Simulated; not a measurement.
## Two states of Cs2CrF5

```yaml
crystal:
  lattice:
    - [-0.12753, 4.21356, 4.51117]
    - [4.13271, -0.03658, 4.42021]
    - [4.38302, 4.37292, -0.28689]
  atoms:
    - { symbol: F, position: [0.78842, 0.17759, 0.20332] }
    - { symbol: F, position: [0.19888, 0.75690, 0.22967] }
    - { symbol: F, position: [0.21093, 0.75138, 0.83905] }
    - { symbol: F, position: [0.79675, 0.17254, 0.81955] }
    - { symbol: F, position: [0.18519, 0.19945, 0.81524] }
    - { symbol: Cr, position: [0.03349, 0.97635, 0.02935] }
    - { symbol: Cs, position: [0.24323, 0.22451, 0.25676] }
    - { symbol: Cs, position: [0.76144, 0.78831, 0.74999] }
```

Method: PBE, with U = 6.09 eV and J = 0.79 eV on Cr d (all-electron-ortho-atomic projectors); PAW, plane waves to 420 eV, 4×4×4 Γ-centred mesh, gaussian occupations (width 0.2546 eV), atoms fixed. The cell carries a charge of +1 e on a uniform background.

State A: no moments (no spin polarisation). State B: Cr6 up (collinear spin).

Task: Which state is lower, and how do they differ?

Result: State B is lower by 257.2 meV an atom at zero smearing.

```json
{"state": "A", "free energy (meV/atom)": "257.1", "largest moment in a small sphere (μB)": "0.00", "net moment (μB/cell)": "0.00", "gap on mesh (eV)": "1.13", "pressure (GPa)": "n/a", "largest force (eV/Å)": "7.24"}
{"state": "B", "free energy (meV/atom)": "0.0", "largest moment in a small sphere (μB)": "1.38", "net moment (μB/cell)": "2.00", "gap on mesh (eV)": "2.16", "pressure (GPa)": "n/a", "largest force (eV/Å)": "8.10"}
```

Origin: a cell with a point defect, so it need not be a known compound. Caveats: the exchange-correlation potential is rough where the density is thin; atoms or cell far from equilibrium; charged cell with a uniform background; wide smearing.

Of two timed runs behind this (inputs of 8 atoms), the shorter took 72 s of wall time and the longer 2.5 min, on one thread (processor not recorded). The program was a development build.
